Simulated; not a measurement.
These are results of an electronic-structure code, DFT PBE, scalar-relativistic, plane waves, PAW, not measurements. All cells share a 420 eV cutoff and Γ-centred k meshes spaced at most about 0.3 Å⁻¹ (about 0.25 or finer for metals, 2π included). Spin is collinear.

All energies are static (0 K, no zero-point motion).

Compare these two cells of WBr₂F₂, each relaxed at this level.

1. (parallel moments up to 1.1 μB)

```yaml
crystal:
  lattice:
    - [3.71589, 0.00000, 0.00000]
    - [-1.85794, 3.21805, 0.00000]
    - [0.00000, 0.00000, 8.25131]
  atoms:
    - { symbol: W, position: [0.00000, 0.00000, 0.50000] }
    - { symbol: Br, position: [0.33333, 0.66667, 0.78646] }
    - { symbol: Br, position: [0.66667, 0.33333, 0.21354] }
    - { symbol: F, position: [0.33333, 0.66667, 0.44423] }
    - { symbol: F, position: [0.66667, 0.33333, 0.55577] }
```

2. (parallel moments up to 1.3 μB)

```yaml
crystal:
  lattice:
    - [4.38943, 0.00000, 0.00000]
    - [-2.19471, 3.80136, 0.00000]
    - [0.00000, 0.00000, 5.21576]
  atoms:
    - { symbol: W, position: [0.66667, 0.33333, 0.00000] }
    - { symbol: Br, position: [0.66667, 0.33333, 0.50000] }
    - { symbol: Br, position: [0.33333, 0.66667, 0.00000] }
    - { symbol: F, position: [0.00000, 0.00000, 0.78258] }
    - { symbol: F, position: [0.00000, 0.00000, 0.21742] }
```

Question: Which form is favoured at zero pressure, and by what margin per atom?

Answer: Cell 1 is lower, by 221 meV/atom. Cell 1 has space group P-3m1 (No. 164), 19.7 Å³/atom and no gap on its mesh; cell 2 has space group P-6m2 (No. 187), 17.4 Å³/atom and no gap. Counting Br or F atoms around W (for each partner element, those within 1.25 times its shortest distance or 1.15 times the sum of covalent radii, where it is the nearest in units of that sum or under 1.3; a plus sign parts groups by distance over the sum of covalent radii), cell 1 has W 12 and cell 2 has W 5+6. In cell 1, W has 6 F at 2.19 Å and 6 Br at 3.19 Å; Br has 4 F at 2.82–2.87 Å and 3 W at 3.19 Å; F has 3 W at 2.19 Å, 3 F at 2.33 Å and 4 Br at 2.82–2.87 Å. In cell 2, W is surrounded by 5 Br at 2.53–2.61 Å and 6 F at 2.78 Å; Br on its first site is surrounded by 2 W at 2.61 Å and 6 F at 2.93 Å; around F lie 1 F at 2.27 Å, 6 Br at 2.78–2.93 Å, 3 W at 2.78 Å and 1 F at 2.95 Å; 1 more site not described. Both come from invented guesses.

Weakly bound directions are ill-defined at this level, which has no dispersion term (P-3m1), and this can change margins and order among such cells. Spin–orbit coupling, which can matter for W, is left out. Another magnetic order may lie lower. Cells relaxed within their symmetry can be saddle points.
